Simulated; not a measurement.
Method: DFT PBE, scalar-relativistic, plane waves, PAW. Several structures of HfZrGe4 were relaxed, and the powder pattern of one of them was computed from 10° to 70° in 2θ (λ = 1.5406 Å; lines under 1 % are left out).

Cu Kα1 powder pattern (kinematic, no thermal factors).
```csv
2θ (°),relative intensity
12.82,8
23.37,11
26.74,8
35.09,100
41.07,60
43.20,3
46.08,2
47.79,2
49.69,2
53.03,9
55.09,28
58.72,2
63.41,1
64.80,1
66.36,1
69.19,25
```

Question: Which structure gives it?
A.

Space group P6/mmm (No. 191). a = 4.392 Å, b = 4.392 Å, c = 6.901 Å, α = 90.00°, β = 90.00°, γ = 120.00°
```json
{"atom": "Zr", "site": "1a", "symmetry": "6/mmm", "x": "0.0000", "y": "0.0000", "z": "0.0000"}
{"atom": "Hf", "site": "1b", "symmetry": "6/mmm", "x": "0.0000", "y": "0.0000", "z": "0.5000"}
{"atom": "Ge", "site": "4h", "symmetry": "3m.", "x": "0.3333", "y": "0.6667", "z": "0.7471"}
```

B.

Space group P4/mmm (No. 123). a = 4.913 Å, b = 4.913 Å, c = 5.524 Å, α = 90.00°, β = 90.00°, γ = 90.00°
```tsv
atom	site	symmetry	x	y	z
Zr	1d	4/mmm	0.5000	0.5000	0.5000
Hf	1a	4/mmm	0.0000	0.0000	0.0000
Ge	4i	2mm.	0.5000	0.0000	0.7548
```

C.

Space group F-43m (No. 216). a = 7.672 Å, b = 7.672 Å, c = 7.672 Å, α = 90.00°, β = 90.00°, γ = 90.00°
| atom | site | symmetry | x | y | z |
| --- | --- | --- | --- | --- | --- |
| Zr | 4d | -43m | 0.2500 | 0.2500 | 0.7500 |
| Hf | 4a | -43m | 0.0000 | 0.0000 | 0.0000 |
| Ge | 16e | .3m | 0.8748 | 0.3748 | 0.8748 |

Answer: A. Its strongest line, at 2θ = 35.09°, has d = λ/(2 sin θ) = 2.556 Å and is the (1 0 2) reflection of the conventional P6/mmm cell with a = 4.392 Å, c = 6.901 Å. The others have their strongest lines at 41.7° (B); 38.9° (C).

The cells needn't be stable.
